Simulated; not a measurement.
Theory: DFT PBE, scalar-relativistic, plane waves, PAW. Settings: cutoff 420 eV, Γ-centred meshes spaced at most about 0.3 Å⁻¹ (2π included), Gaussian smearing. No spin polarisation in the final relaxations.

All energies are static (0 K, no zero-point motion).

Two forms of HfSn3O8 were relaxed alike.

A.

```
Hf Sn O
1.0
     3.63026    0.00000    0.00000
     0.00000    3.63026    0.00000
     0.00000    0.00000   10.26542
Hf Sn O
1 3 8
Direct
  0.00000 0.00000 0.50000
  0.00000 0.00000 0.00000
  0.50000 0.50000 0.25042
  0.50000 0.50000 0.74958
  0.50000 0.00000 0.12545
  0.00000 0.50000 0.37599
  0.50000 0.00000 0.62401
  0.00000 0.50000 0.87455
  0.50000 0.00000 0.37599
  0.00000 0.50000 0.62401
  0.50000 0.00000 0.87455
  0.00000 0.50000 0.12545
```

B.

```
Hf Sn O
1.0
     5.13489    0.00000    0.00000
     0.00000    5.13489    0.00000
     0.00000    0.00000    5.13489
Hf Sn O
1 3 8
Cartesian
  0.0000 0.0000 0.0000
  2.5674 0.0000 2.5674
  2.5674 2.5674 0.0000
  0.0000 2.5674 2.5674
  3.8551 1.2797 3.8551
  1.2797 1.2797 1.2797
  3.8551 3.8551 1.2797
  1.2797 3.8551 3.8551
  1.2797 3.8551 1.2797
  3.8551 3.8551 3.8551
  1.2797 1.2797 3.8551
  3.8551 1.2797 1.2797
```

Question: Which arrangement of the elements on these sites is preferred, and by what margin?

Answer: A is lower, by 9 meV/atom. The two share one framework of sites and differ in which element sits where. A has Hf and Sn ordered on fluorite sites, space group P4/mmm (No. 123), 11.3 Å³/atom and a gap of 0.30 eV on its mesh; B has Hf and Sn ordered on fluorite sites, space group Pm-3m (No. 221), 11.3 Å³/atom and a gap of 0.64 eV. Counting O atoms around Hf and Sn (those within 1.25 times the shortest such distance or 1.15 times the sum of covalent radii), A and B both have Hf 8, Sn 8. Both come from invented guesses.

Spin–orbit coupling, which can matter for Hf, is left out. Kohn–Sham gaps at this level usually fall short of measured ones. Cells relaxed within their symmetry can be saddle points.

Run times: of two of the runs behind this (PBE cell relaxation; inputs of 12 atoms), the shorter took 56 s of wall time and the longer 5.4 min, on one thread of Intel Xeon at 2.5 GHz (Skylake/Cascade Lake). Launch command: `dft run input.yaml --threads 1 --pin off --max-ram 2560MiB --backend cpu --events-out ev --progress --plain --runs-dir out`. The hosts were shared with other jobs. The program was a development build.
